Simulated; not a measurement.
# SiGe₂: competing structures

Theory: DFT PBE, scalar-relativistic, plane waves, PAW. All cells share a 420 eV cutoff and Γ-centred k meshes spaced at most about 0.3 Å⁻¹ (about 0.25 or finer for metals, 2π included). No spin polarisation.

The zero of energy is the elements' standard structures at the same level; no fitted shifts are applied.

All energies are static (0 K, no zero-point motion). Only the structures computed here compete, so a lower one can exist. The k mesh leaves some 4 meV/atom of noise in the energy of each metallic cell. No dispersion correction is applied, so the spacing and binding between layers, chains or molecules are poorly described (P-3m1 at 19.0 Å³/atom, P6_3/mmc), and this can change margins and order among such cells. Kohn–Sham gaps at this level usually fall short of measured ones.

Invented guesses were relaxed alike, and ends that match in structure were merged. ΔE counts from the first row. Coordination counts Ge atoms around Si (those within 1.25 times the shortest such distance or 1.15 times the sum of covalent radii, 1.27 where that leaves under three; a plus sign parts nearer from farther groups; the shortest distance is added where it exceeds 1.18 times the sum of covalent radii; a slash parts the counts of unlike sites). The ends were matched against large subsets of the Crystallography Open Database and the Materials Project, so a missing match doesn't prove that a structure is unreported.

| # | reached from | type and space group | atoms | Å³/atom | coordination | ΔE (meV/atom) | gap on mesh (eV) | in databases |
| --- | --- | --- | --- | --- | --- | --- | --- | --- |
| 1 | a cell proposed by chemical analogy | Imma (No. 74) | 6 | 22.6 | Si 2 | 0 | 0.41 | no match |
| 2 | a cell proposed by chemical analogy | Imma (No. 74) | 6 | 22.6 | Si 2 | 1 | 0.41 | no match |
| 3 | a cell proposed by chemical analogy | P-3m1 (No. 164) | 6 | 22.6 | Si 3 | 2 | 0.44 | no match |
| 4 | a cell proposed by chemical analogy | P-3m1 (No. 164) | 6 | 22.6 | Si 1 | 5 | 0.23 | no match |
| 5 | a cell proposed by chemical analogy | I4_1/amd (No. 141) | 6 | 22.5 | Si 4 | 5 | 0.51 | no match |
| 6 | CuI2 type (P4/mmm) | P4/mmm (No. 123) | 3 | 18.6 | Si 2 | 293 | 0.00 | no match |
| 7 | a relaxed cell, shaken at random and relaxed again | R-3m (No. 166) | 3 | 18.0 | Si 2+6 | 299 | 0.00 | no match |
| 8 | random cell | P6/mmm (No. 191) | 3 | 17.9 | Si 2 | 301 | 0.00 | no match |
| 9 | random cell | P6/mmm (No. 191) | 3 | 17.9 | Si 6 from 2.8 Å | 308 | 0.00 | no match |
| 10 | random cell | fluorite, Fm-3m (No. 225) | 3 | 20.1 | Si 8 | 376 | 0.00 | - |
| 11 | Fe2P type (P-62m) | Fe2P, P-62m (No. 189) | 9 | 18.3 | Si 6+3/9 | 389 | 0.00 | no match |
| 12 | VSb2 type (I4/mcm) | I4/mcm (No. 140) | 6 | 18.2 | Si 8 from 2.8 Å | 392 | 0.00 | no match |
| 13 | ThSi2 type (I4_1/amd) | I4_1/amd (No. 141) | 6 | 19.2 | Si 8 from 2.7 Å | 401 | 0.00 | no match |
| 14 | Si and Ge ordered on fcc sites | P-3m1 (No. 164) | 3 | 19.0 | Si 6 | 417 | 0.00 | no match |
| 15 | Si and Ge ordered on hcp sites | 2H molybdenite, P6_3/mmc (No. 194) | 6 | 17.9 | Si 6 from 2.8 Å | 422 | 0.00 | no match |
| 16 | Si and Ge ordered on hcp sites | P-6m2 (No. 187) | 6 | 17.9 | Si 6 from 2.8 Å | 428 | 0.00 | no match |
| 17 | random cell | P6/mmm (No. 191) | 3 | 18.1 | Si 12 from 3.1 Å | 467 | 0.00 | no match |
| 18 | 4-, 6-connected net, elements by coordination | Fmmm (No. 69) | 3 | 21.5 | Si 4 | 617 | 0.00 | no match |
| 19 | ScCo2 type (Fd-3m) | cubic Laves (C15), Fd-3m (No. 227) | 6 | 19.3 | Si 12 from 3.2 Å | 658 | 0.00 | no match |
| 20 | beta-cristobalite type (Fd-3m) | beta-cristobalite, Fd-3m (No. 227) | 6 | 55.0 | Si 4 | 1317 | 0.00 | no match |

The first two are tied within the noise. The first: Space group Imma (No. 74), orthorhombic, a = 3.994 Å, b = 11.992 Å, c = 5.655 Å. Si has 2 Si at 2.40 Å and 2 Ge at 2.43 Å; around Ge lie 1 Si at 2.43 Å and 3 Ge at 2.47–2.49 Å. Its energy over the elements is +0.012 eV/atom. The formation energy is too near zero to say whether this cell lies below the elements. An observed structure of this formula, if there is one, may be missing.

```
CELL_PARAMETERS angstrom
-1.99716 5.99590 2.82743
1.99716 -5.99590 2.82743
1.99716 5.99590 -2.82743
ATOMIC_POSITIONS crystal
Si 0.88297 0.13297 0.75000
Si 0.11703 0.86703 0.25000
Ge 0.53409 0.12076 0.41332
Ge 0.46591 0.87924 0.58668
Ge 0.20744 0.12076 0.08668
Ge 0.79256 0.87924 0.91332
```

The second: Space group Imma (No. 74), orthorhombic, a = 3.993 Å, b = 3.998 Å, c = 16.970 Å. Si has 2 Si at 2.40 Å and 2 Ge at 2.44 Å; around Ge on its first site lie 2 Si at 2.44 Å and 2 Ge at 2.47 Å; around Ge on its second site lie 4 Ge at 2.47 Å. Counting Ge atoms around Si, the first and the second both have Si 2. Shaken at random and relaxed again, row 18 falls into row 7, 0.32 eV/atom lower, so it is a saddle point or a shallow minimum. Shaking its atoms at random and relaxing again lowers row 9 by a further 8 meV/atom, so it isn't a firm minimum. Cells without such a test can be saddle points.
